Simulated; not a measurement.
Method: DFT PBE, scalar-relativistic, plane waves, PAW. Settings: cutoff 420 eV, Γ-centred meshes spaced at most about 0.3 Å⁻¹, and about 0.25 Å⁻¹ or finer for metals (2π included), Gaussian smearing. No spin polarisation in the final relaxations.

Temperature and zero-point effects are left out.

Compare these two cells of ZrSi4Pd, each relaxed at this level.

A. Space group P6/mmm (No. 191), hexagonal, a = 4.338 Å, c = 9.847 Å. Zr has 2 Si at 2.51 Å; around Si on a site of symmetry -6m2 lie 3 Pd at 2.50 Å and 3 Si at 2.50 Å; around Si on a site of symmetry 6mm lie 1 Pd at 2.41 Å and 1 Zr at 2.51 Å; Pd is surrounded by 8 Si at 2.41–2.50 Å.

B. Space group P-6m2 (No. 187), hexagonal, a = 3.035 Å, c = 12.030 Å. Zr is surrounded by 6 Si at 2.85 Å and 6 Zr at 3.03 Å; around Si on its first site lie 3 Pd at 2.55 Å, 3 Si at 2.59 Å and 6 Si at 3.03 Å; Si on its second site is surrounded by 3 Si at 2.59 Å, 3 Zr at 2.85 Å and 6 Si at 3.03 Å; Pd has 6 Si at 2.55 Å and 6 Pd at 3.03 Å.

Question: Which form is favoured at zero pressure, and by what margin per atom?

Answer: B is lower, by 1.15 eV/atom. A has space group P6/mmm (No. 191), 26.8 Å³/atom and no gap on its mesh; B has space group P-6m2 (No. 187), 16.0 Å³/atom and no gap. Counting Si atoms around Pd and Zr (those within 1.25 times the shortest such distance or 1.15 times the sum of covalent radii), A has Zr 2, Pd 8 and B has Zr 6, Pd 6. A holds Si–Si nets (shortest 2.50 Å); in B the shortest Si–Si distance is 2.59 Å, near bonding range too. The denser one is the lower, and pressure would at first widen the difference. Both come from invented guesses. A third cell relaxed alike, in P4/mmm, lies 197 meV/atom below the lower of the two.

Cells relaxed within their symmetry can be saddle points.

Timing: 3 of the runs behind this (PBE cell relaxation; inputs of 6 atoms) took 33 to 46 s of wall time each, on one thread of Intel Xeon 6975P-C (Granite Rapids). Launch command: `dft run input.yaml --threads 1 --pin off --max-ram 2560MiB --backend cpu --events-out ev --progress --plain --runs-dir out`. The hosts were shared, and the program was a development build.
